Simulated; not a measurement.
Level of theory: DFT PBE, scalar-relativistic, plane waves, PAW. All cells share a 420 eV cutoff and Γ-centred k meshes spaced about 0.3 Å⁻¹ or finer (0.25 for metals, 2π included). No spin polarisation.

These are static total energies at zero pressure.

Compare these two cells of Si₅Mo₂, each relaxed at this level.

A.

```
CELL_PARAMETERS angstrom
-1.61865 1.61865 9.13420
1.61865 -1.61865 9.13420
1.61865 1.61865 -9.13420
ATOMIC_POSITIONS crystal
Si 0.28629 0.28629 0.00000
Si 0.71371 0.71371 0.00000
Si 0.00000 0.00000 0.00000
Si 0.42971 0.42971 0.00000
Si 0.57029 0.57029 0.00000
Mo 0.85825 0.85825 0.00000
Mo 0.14175 0.14175 0.00000
```

B.

```
CELL_PARAMETERS angstrom
8.71997 0.00000 0.00000
0.00000 8.71997 0.00000
0.00000 0.00000 2.68619
ATOMIC_POSITIONS crystal
Si 0.00000 0.50000 0.00000
Si 0.79661 0.05501 0.00000
Si 0.44499 0.70339 0.00000
Si 0.20339 0.94499 0.00000
Si 0.55501 0.29662 0.00000
Si 0.50000 0.00000 0.00000
Si 0.05501 0.20339 0.00000
Si 0.29662 0.44499 0.00000
Si 0.70339 0.55501 0.00000
Si 0.94499 0.79661 0.00000
Mo 0.81576 0.31576 0.50000
Mo 0.18424 0.68424 0.50000
Mo 0.68424 0.81576 0.50000
Mo 0.31576 0.18424 0.50000
```

Problem. Which is lower in energy, and by how much?

Solution. A is lower, by 0.32 eV/atom. A has space group I4/mmm (No. 139), 13.7 Å³/atom and no gap on its mesh; B has space group P4/mbm (No. 127), 14.6 Å³/atom and no gap. Counting Si atoms around Mo (those within 1.25 times the shortest such distance or 1.15 times the sum of covalent radii, 1.27 where that leaves under three), A and B both have Mo 10. The denser one is the lower, and pressure would at first widen the difference. Both come from trial cells of a structure search.

Trial moments fell under 0.15 μB along the way in I4/mmm and P4/mbm; another start might hold them. With atoms moved at random, A ended within 5 meV/atom of its own energy, in a cell of lower symmetry. Other cells relaxed within their symmetry can be saddle points.

Wall times, where recorded: PBE single point (2 runs, 7 to 14 atoms), 25 to 28 s each on one thread; PBE cell relaxation (2 runs, 7 to 14 atoms), 2 to 2.7 min each on one thread; PBE phonon run, 11 min on 3 threads. They ran on Intel Xeon Platinum 8488C (Sapphire Rapids). Launch command of the longest: `dft run input.yaml --threads 3 --pin off --max-ram 7680MiB --backend cpu --events-out ev --progress --plain --runs-dir out`. The times give a sense of scale, and aren't a controlled comparison. The hosts were shared, so the times are rough. The program was a development build.
